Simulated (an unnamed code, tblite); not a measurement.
## A script for SrZn2N2 (GFN2-xTB)

These are simulated results from tblite 0.8.0, not measurements. The cell was built from a prototype and was relaxed with r2SCAN in plane waves (unnamed code). It may be hypothetical. All runs are without spin polarisation.

The symmetry is P-3m1 (No. 164, trigonal); conventional cell a = 3.527 Å, c = 6.224 Å, 13.41 Å³ an atom. Sr has 6 N at 2.67 Å; Zn has 4 N at 2.12–2.19 Å; N has 4 Zn at 2.12–2.19 Å and 3 Sr at 2.67 Å.

tblite solves periodic systems at the zone centre alone, so the script builds a cluster of 3×3×2 conventional cells (90 atoms), which folds in a coarse mesh of k points.

run.py reads:

```python
import json
from ase import Atoms
from ase.build import make_supercell
from ase.units import Bohr, GPa, Hartree
from tblite.interface import Calculator

atoms = Atoms(['Sr', 'Zn', 'Zn', 'N', 'N'],
              cell=[[3.52736575, 0.0, 0.0], [-1.76368287, 3.05478835, 0.0], [0.0, 0.0, 6.22435014]],
              scaled_positions=[[0.0, 0.0, 0.0], [0.333333333, 0.666666667, 0.628607604], [0.666666667, 0.333333333, 0.371392396], [0.333333333, 0.666666667, 0.276842773], [0.666666667, 0.333333333, 0.723157227]],
              pbc=True)
cluster = make_supercell(atoms, [[3, 0, 0], [0, 3, 0], [0, 0, 2]])
calc = Calculator('GFN2-xTB', cluster.numbers, cluster.positions / Bohr, lattice=cluster.cell[:] / Bohr, periodic=cluster.pbc)
calc.set('temperature', 0.02 / Hartree)
calc.set('max-iter', 150)
res = calc.singlepoint()
levels = res.get('orbital-energies') * Hartree
nv = round(res.get('orbital-occupations').sum() / 2)
cells = len(cluster) // len(atoms)
out = {'energy_per_cell': res.get('energy') * Hartree / cells, 'homo': levels[nv - 1], 'lumo': levels[nv],
       'stress': (-res.get('virial') * Hartree / cluster.get_volume() / GPa).tolist(), 'charges': res.get('charges')[:len(atoms)].tolist(), 'electrons': 2 * nv / cells}
json.dump(out, open('results.json', 'w'))
for key, value in out.items():
    print(key, value)
```

Command: `python run.py`.

The log:

```
------------------------------------------------------------
  cycle        total energy    energy error   density error
------------------------------------------------------------
      1     -105.2329767012  -1.0559326E+02   5.4797015E-01
      2     -132.5407325030  -2.7307756E+01   3.0153818E-01
      3     -128.0867522079   4.4539803E+00   6.1871691E-01
      4     -100.0508190489   2.8035933E+01   1.5603094E+00
      5     -135.8831194706  -3.5832300E+01   9.4082639E-02
      6     -135.7292565014   1.5386297E-01   1.8500969E-01
      7     -136.0454477244  -3.1619122E-01   8.7727198E-02
      8     -136.0780010653  -3.2553341E-02   4.2153059E-02
      9     -136.0781439257  -1.4286042E-04   4.1400714E-02
     10     -136.0783277929  -1.8386717E-04   4.3719805E-02
     11     -136.0794594435  -1.1316506E-03   1.3392267E-02
     12     -136.0800838581  -6.2441456E-04   8.8349862E-03
     13     -136.0810071376  -9.2327949E-04   1.9042681E-03
     14     -136.0811152730  -1.0813541E-04   1.1807242E-03
     15     -136.0811770011  -6.1728136E-05   8.0135966E-04
     16     -136.0811781365  -1.1353783E-06   7.8627578E-04
     17     -136.0811957063  -1.7569771E-05   6.3744442E-04
     18     -136.0811966524  -9.4610348E-07   5.1911129E-04
     19     -136.0811971265  -4.7417439E-07   4.2412094E-04
     20     -136.0811973713  -2.4472928E-07   3.5932362E-04
     21     -136.0811971977   1.7360523E-07   2.8030999E-04
     22     -136.0811975137  -3.1605146E-07   2.2675117E-04
     23     -136.0811977766  -2.6283431E-07   1.3967800E-04
     24     -136.0811977796  -3.0804586E-09   1.3881477E-04
     25     -136.0811976246   1.5500981E-07   1.0586345E-04
     26     -136.0811978494  -2.2475930E-07   5.5033172E-05
     27     -136.0811978763  -2.6925136E-08   4.7158447E-05
     28     -136.0811978816  -5.2597500E-09   3.3012813E-05
     29     -136.0811978903  -8.7071896E-09   2.2219038E-05
     30     -136.0811978950  -4.6892410E-09   1.7749480E-05
------------------------------------------------------------

energy_per_cell -205.71988925435392
homo -10.158125850298447
lumo -10.158125796387855
stress [[-11.91785372323338, -5.912002565055971e-05, -1.8837118463218048e-06], [-5.912002565088865e-05, -11.91792191370484, -2.034388655850542e-06], [-1.883711846226891e-06, -2.034388655871115e-06, -14.855692909428688]]
charges [0.5390294977043726, 0.34882626523871485, 0.3488301543129581, -0.6183459799160802, -0.6183522979226388]
electrons 16.0
```

The cycle table is in hartree for the whole cluster, and the lines after it are in eV (the energy for one cell). The printed stress is in GPa and positive in compression, and the pressure is its mean diagonal.

GFN2-xTB gives no gap at the points read. On the same cell, plane-wave PBE (unnamed code, 12×12×4 k points and the special points) gives a gap of 0.56 eV and r2SCAN a gap of 0.94 eV; on shared hosts these took about 16 and 40 core-seconds on the 5-atom cell. Semilocal gaps usually lie below measured ones. This method closes a gap that PBE finds, a failure in kind.

The same script was run on cells scaled at fixed shape and fractional coordinates:

```json
{"volume (Å³/atom)": "11.80", "energy (meV/atom)": "-104.1", "pressure (GPa, positive in compression)": "-7.11", "gap (eV)": "0.18"}
{"volume (Å³/atom)": "12.61", "energy (meV/atom)": "-58.7", "pressure (GPa, positive in compression)": "-10.47", "gap (eV)": "0.00"}
{"volume (Å³/atom)": "13.41", "energy (meV/atom)": "0.0", "pressure (GPa, positive in compression)": "-12.90", "gap (eV)": "0.00"}
{"volume (Å³/atom)": "14.22", "energy (meV/atom)": "69.0", "pressure (GPa, positive in compression)": "-14.49", "gap (eV)": "0.00"}
{"volume (Å³/atom)": "15.02", "energy (meV/atom)": "144.0", "pressure (GPa, positive in compression)": "-15.25", "gap (eV)": "0.00"}
```

The minimum lies beyond the smallest of these volumes.

xTB was fitted mostly to molecules, and a small cluster samples few k points, so gaps, pressures and kinks along a curve can be far from a solid's.

Spin-orbit coupling is left out.
